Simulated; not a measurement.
Input and output of a single-point calculation on Ba3PbO (antiperovskite) (a PAW code, PBE0). The geometry is the r2SCAN minimum.

Input file:
```yaml
crystal:
  lattice:
    - [5.4866112878, 0.0, 0.0]
    - [0.0, 5.4866112878, 0.0]
    - [0.0, 0.0, 5.4866112878]
  atoms:
    - { symbol: Pb, position: [0.0, 0.0, 0.0] }
    - { symbol: O, position: [0.5, 0.5, 0.5] }
    - { symbol: Ba, position: [0.5, 0.5, 0.0] }
    - { symbol: Ba, position: [0.5, 0.0, 0.5] }
    - { symbol: Ba, position: [0.0, 0.5, 0.5] }
kpoints:
  mp_grid: { grid: [4, 4, 4] }
hamiltonian:
  xc: pbe0
scf:
  occupations: { method: fermi_dirac, width: 0.02 }
  n_extra_bands: 5
output:
  forces: true
  stress: true
  eigenvalues: true
```

**Question.** What wall time did it need on 1 × NVIDIA H100 80GB HBM3 with 2 threads of AMD EPYC 7R13 Processor (Zen 3) (shared host), load about 2.1 per core, and what peak of host memory did it reach?

**Answer.** About 29 s, with a peak of 3.4 GiB.

Output, abridged:
```
Functional definition: PBE0
Crystal: 5 atoms, lattice volume = 165.163 Å³
Basis set: ecut = 420 eV, 3239 PW (Γ)
Bands: 30, of which v1, the nominal top of the filled ones, is band 25 counted from 1 (24 counted from 0)
Symmetry: 48 space group operations
Space group: Pm-3m (ITA 221)
k-points: 10 of 64
[warm-up without exact exchange]
SCF iter   1: HF=-30326.903704 eV  Δρ=1.29e-3  dr2=9.95e-3
SCF iter   2: HF=-30326.913318 eV  Δρ=1.13e-3  dr2=4.12e-3
SCF iter   3: HF=-30326.912782 eV  Δρ=4.24e-4  dr2=3.21e-4
SCF iter   4: HF=-30326.912880 eV  Δρ=3.26e-4  dr2=1.36e-4
SCF iter   5: HF=-30326.912907 eV  Δρ=7.23e-5  dr2=7.86e-6
SCF iter   6: HF=-30326.912920 eV  Δρ=3.62e-5  dr2=2.58e-6
SCF iter   7: HF=-30326.912920 eV  Δρ=2.20e-5  dr2=1.48e-6
SCF iter   8: HF=-30326.912920 eV  Δρ=1.42e-5  dr2=6.20e-7
SCF iter   9: HF=-30326.912920 eV  Δρ=2.57e-6  dr2=1.67e-8
SCF iter  10: HF=-30326.912920 eV  Δρ=1.31e-6  dr2=4.57e-9
SCF iter  11: HF=-30326.912920 eV  Δρ=8.26e-7  dr2=2.24e-9
SCF iter  12: HF=-30326.912920 eV  Δρ=3.21e-7  dr2=2.33e-10
SCF 1 converged in 12 iterations: F = -30326.912920 eV  dr2 = 2.33e-10
[exact exchange on]
Exchange kernel: α = 0.2500, full range, Wigner–Seitz truncation, v(0) = 16507.1175 eV·Å³, q-mesh 4×4×4
SCF iter   1: HF=-30338.923188 eV  Δρ=5.40e-3  dr2=1.02e-1
preconditioner: auto → none  [σ=0.020 eV  ℏωp=18.7 eV]
SCF iter   2: HF=-30338.896251 eV  Δρ=4.38e-3  dr2=2.17e-2
SCF iter   3: HF=-30338.891211 eV  Δρ=1.19e-3  dr2=5.82e-3
SCF iter   4: HF=-30338.890751 eV  Δρ=5.78e-4  dr2=3.60e-3
SCF iter   5: HF=-30338.890665 eV  Δρ=8.84e-5  dr2=2.94e-3
SCF iter   6: HF=-30338.890666 eV  Δρ=1.75e-5  dr2=2.56e-7
SCF iter   7: HF=-30338.890666 eV  Δρ=3.84e-6  dr2=1.07e-8
SCF 2 converged in 7 iterations: F = -30338.890666 eV  dr2 = 1.07e-8
hybrid outer 1: dexx = +2.652e-2 eV, tail = 2.30e-2 eV
SCF iter   1: HF=-30338.922529 eV  Δρ=7.20e-4  dr2=1.76e-3
SCF iter   2: HF=-30338.922744 eV  Δρ=2.97e-4  dr2=4.83e-4
SCF iter   3: HF=-30338.922713 eV  Δρ=1.64e-4  dr2=3.05e-4
SCF iter   4: HF=-30338.922692 eV  Δρ=8.75e-5  dr2=2.57e-4
SCF iter   5: HF=-30338.922686 eV  Δρ=1.23e-5  dr2=2.41e-4
SCF 3 stopped early in 5 iterations: F = -30338.922686 eV  dr2 = 2.41e-4
hybrid outer 2: dexx = +1.131e-3 eV, tail = 4.82e-4 eV, Δε = 1.45e-1 eV
SCF iter   1: HF=-30338.924056 eV  Δρ=1.77e-4  dr2=1.18e-4
SCF iter   2: HF=-30338.924031 eV  Δρ=2.77e-5  dr2=1.71e-5
SCF iter   3: HF=-30338.924032 eV  Δρ=1.50e-5  dr2=1.64e-5
SCF iter   4: HF=-30338.924032 eV  Δρ=1.17e-5  dr2=1.61e-5
SCF iter   5: HF=-30338.924032 eV  Δρ=5.01e-6  dr2=1.61e-5
SCF iter   6: HF=-30338.924165 eV  Δρ=4.22e-5  dr2=8.10e-6
SCF iter   7: HF=-30338.924163 eV  Δρ=7.74e-6  dr2=1.08e-6
SCF iter   8: HF=-30338.924163 eV  Δρ=2.36e-6  dr2=9.44e-7
SCF iter   9: HF=-30338.924169 eV  Δρ=1.04e-5  dr2=4.98e-7
SCF iter  10: HF=-30338.924169 eV  Δρ=1.01e-6  dr2=6.92e-8
SCF iter  11: HF=-30338.924169 eV  Δρ=1.82e-7  dr2=6.53e-8
SCF iter  12: HF=-30338.924169 eV  Δρ=2.83e-6  dr2=3.88e-8
SCF iter  13: HF=-30338.924169 eV  Δρ=1.59e-6  dr2=3.94e-9
SCF 4 converged in 13 iterations: F = -30338.924169 eV  dr2 = 3.94e-9
hybrid outer 3: dexx = +1.194e-4 eV, tail = 1.32e-7 eV, Δε = 2.53e-2 eV
SCF iter   1: HF=-30338.924168 eV  Δρ=1.90e-6  dr2=5.92e-9
SCF iter   2: HF=-30338.924168 eV  Δρ=9.97e-7  dr2=1.92e-9
SCF 5 converged in 2 iterations: F = -30338.924168 eV  dr2 = 1.92e-9
hybrid outer 4: dexx = +2.937e-9 eV, tail = 4.02e-9 eV, Δε = 1.61e-4 eV, ΔF = 1.93e-24 eV/Å
Free energy (F): -30338.924168 eV
Internal energy: -30338.922975 eV  (E = F + TS)
E sigma→0 (E₀):  -30338.923571 eV
Entropy (-TS):   -0.001193 eV (-0.239 meV/atom)
Fermi energy:    9.730524 eV
--- Forces (eV/Å), atoms counted from 1 ---
  atom   1  Pb      0.00000      0.00000      0.00000
  atom   2  O       0.00000      0.00000      0.00000
  atom   3  Ba      0.00000      0.00000      0.00000
  atom   4  Ba      0.00000      0.00000      0.00000
  atom   5  Ba      0.00000      0.00000      0.00000
--- Stress (GPa, compression-positive) ---
       -0.091081       0.000000       0.000000
        0.000000      -0.091081       0.000000
        0.000000       0.000000      -0.091081
  P = ⅓ Tr σ = -0.0911 GPa (-0.911 kbar)
--- Band table (eV; the first three rows and the last of 10) ---
  k-point 0: bands = […, 5.2635, 5.2635, 5.2635, 9.2951, 9.2951, 9.7444, 9.7444, 9.7444, 10.1280, 10.1280, …]
  k-point 1: bands = […, 4.5738, 5.2120, 5.2120, 7.3867, 8.6724, 8.6724, 10.1997, 10.3449, 10.6635, 11.3635, …]
  k-point 2: bands = […, 3.9539, 5.1657, 5.1657, 6.4342, 8.2614, 8.2614, 10.6431, 11.1819, 12.0507, 12.2557, …]
  k-point 9: bands = […, 3.6292, 3.6292, 3.6292, 8.6337, 8.6337, 8.6337, 10.9160, 10.9160, 10.9160, 12.2737, …]
```

The rows of the band table are 0: (0, 0, 0) = Γ, 1: (0, 0, 1/4), 2: (0, 0, -1/2) = X, 9: (-1/2, -1/2, -1/2) = R.

PBE0 gives a gap of zero: filled and empty bands touch at Γ. (A hybrid can keep a metallic filling that it started from; no other start was tried.) The mean stress, -0.1 GPa, is small, and the program warns that its thresholds are loose for a hybrid's stress.

The cell comes from a prototype generator: it can be a known phase or a hypothetical one. Spin polarisation is off.

Spin-orbit coupling is left out; in compounds of Pb, Bi, Tl or Hg it can lower a gap by up to about 1 eV, split its edges or invert the bands.

The meshes of the hybrids are coarse, so their gaps aren't converged to the digits shown.
